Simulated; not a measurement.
# Trial structures of Al₂BP₃: starts and ends

These are results of DFT PBE, scalar-relativistic, plane waves, PAW, not measurements. All cells share a 420 eV cutoff and Γ-centred k meshes spaced at most about 0.3 Å⁻¹ (about 0.25 or finer for metals, 2π included). No spin polarisation in the final relaxations.

Each guess was relaxed in cell and atoms at zero pressure, within the symmetry of its start. These are static total energies at zero pressure. Coordination counts B or P atoms around Al (for each partner element, those within 1.25 times its shortest distance or 1.15 times the sum of covalent radii, where it is the nearest in units of that sum or under 1.3; the shortest distance is added where it is long for a bond).

| guess | made from | start group | V start (Å³/atom) | end group | V end (Å³/atom) | coordination at the end | gap on mesh (eV) | E over the lowest end (meV/atom) |
| --- | --- | --- | --- | --- | --- | --- | --- | --- |
| 1 | ErB2Ru3 type | P6/mmm | 16.1 | P6/mmm | 17.6 | Al 6 | 0 | 803 |
| 2 | Mg3HgAu2 type | P4/mmm | 15.4 | P4/mmm | 13.3 | Al 8 | 0 | 412 |
| 3 | Dy2Fe3Ni type | R-3m | 16.6 | R-3m | 15.1 | Al 3 | 0 | 371 |
| 4 | random cell | P6/mmm | 17.4 | P6/mmm | 21.7 | Al 2 | 0 | 854 |
| 5 | random cell | P6/mmm | 17.0 | P6/mmm | 15.7 | Al 6 | 0 | 687 |
| 6 | Li3GdBi2 type | P-3m1 | 18.5 | P-3m1 | 14.1 | Al 6 | 0 | 0 |
| 7 | CsAu3Se2 type | P-3m1 | 17.4 | ? | ? | ? | ? | ? |

Guess 7 as it starts:

```cif
data_structure
_symmetry_space_group_name_H-M 'P 1'
_symmetry_Int_Tables_number 1
_cell_length_a 5.2545
_cell_length_b 5.2545
_cell_length_c 4.3543
_cell_angle_alpha 90.000
_cell_angle_beta 90.000
_cell_angle_gamma 120.000
_cell_volume 104.11
loop_
_atom_site_label
_atom_site_type_symbol
_atom_site_fract_x
_atom_site_fract_y
_atom_site_fract_z
_atom_site_occupancy
Al1 Al 0.66667 0.33333 0.31210 1
Al2 Al 0.33333 0.66667 0.68790 1
B1 B 0.00000 0.00000 0.50000 1
P1 P 0.50000 0.00000 0.00000 1
P2 P 0.00000 0.50000 0.00000 1
P3 P 0.50000 0.50000 0.00000 1
```

Task: Predict the end of this guess and its energy over the lowest end.

Result: It ends in space group P6/mmm (No. 191), with a = 4.615 Å, c = 4.951 Å, 15.2 Å³/atom and no gap. It lies 0.59 eV/atom over the lowest end, above guess 2 and below guess 5. Counting B or P atoms around Al, this end has Al 9 from 2.7 Å and the lowest (guess 6) has Al 6. This end and the lowest (guess 6) both hold P–P nets.

```
Al B P
1.0
     4.61512    0.00000    0.00000
    -2.30756    3.99681    0.00000
     0.00000    0.00000    4.95063
Al B P
2 1 3
Direct
  0.66667 0.33333 0.50000
  0.33333 0.66667 0.50000
  0.00000 0.00000 0.50000
  0.50000 0.00000 0.00000
  0.00000 0.50000 0.00000
  0.50000 0.50000 0.00000
```

The zero of energy is the elements' standard structures at the same level; no fitted shifts are applied. The references include black phosphorus.

Task: Is the lowest end bound against the elements?

Result: No: its formation energy is +0.12 eV/atom. A positive value: parting into the elements would lower its energy.

Weakly bound directions are ill-defined at this level, which has no dispersion term (P6/mmm at 21.7 Å³/atom), and this can change margins and order among such cells. The reference form of P is held partly by dispersion forces, which this level lacks. Cells relaxed within their symmetry can be saddle points. A lower structure may well exist outside this small set. Some types were kept out of the candidates beforehand, so the set may lack a known form.

Timing: 7 of the runs behind this (PBE cell relaxation; inputs of 6 atoms) took 89 s to 3.4 min of wall time each (median 2.4 min), on one thread of Intel Xeon at 2.5 GHz (Skylake/Cascade Lake). Launch command: `dft run input.yaml --threads 1 --pin off --max-ram 2560MiB --backend cpu --events-out ev --progress --plain --runs-dir out`. The hosts were shared, and the program was a development build.
